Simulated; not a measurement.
Computed with DFT PBE, scalar-relativistic, plane waves, PAW. All cells share a 420 eV cutoff and Γ-centred k meshes spaced at most about 0.3 Å⁻¹ (about 0.25 or finer for metals, 2π included). No spin polarisation.

Temperature and zero-point effects are left out.

**Question.** Order these relaxed structures of Sn₂Ge₃ by energy, lowest first, with the energy over the lowest of them.
A.

```
Sn Ge
1.0
     4.02963    0.00000    0.00000
    -2.01481    3.48976    0.00000
     0.00000    0.00000    8.60008
Sn Ge
2 3
Direct
  0.33333 0.66667 0.20789
  0.33333 0.66667 0.60539
  0.00000 0.00000 0.97804
  0.66667 0.33333 0.41021
  0.66667 0.33333 0.84570
```

B.

```
Sn Ge
1.0
     2.02654    1.17002    8.33987
    -2.02654    1.17002    8.33987
     0.00000   -2.34004    8.33987
Sn Ge
2 3
Direct
  0.60091 0.60091 0.60091
  0.39909 0.39909 0.39909
  0.18970 0.18970 0.18970
  0.81030 0.81030 0.81030
  0.00000 0.00000 0.00000
```

**Answer.** B (0 meV/atom), A (17 meV/atom). Forms: B tetradymite type, R-3m; A P3m1. Counting Ge atoms around Sn (those within 1.25 times the shortest such distance or 1.15 times the sum of covalent radii): B has Sn 6; A has Sn 6. Both come from invented guesses. Even the lowest of the cells shown lies +0.16 eV/atom against the elements.

For metals, differences of a few meV/atom aren't resolved. Cells relaxed within their symmetry can be saddle points. Some types were kept out of the candidates beforehand, so the set may lack a known form.
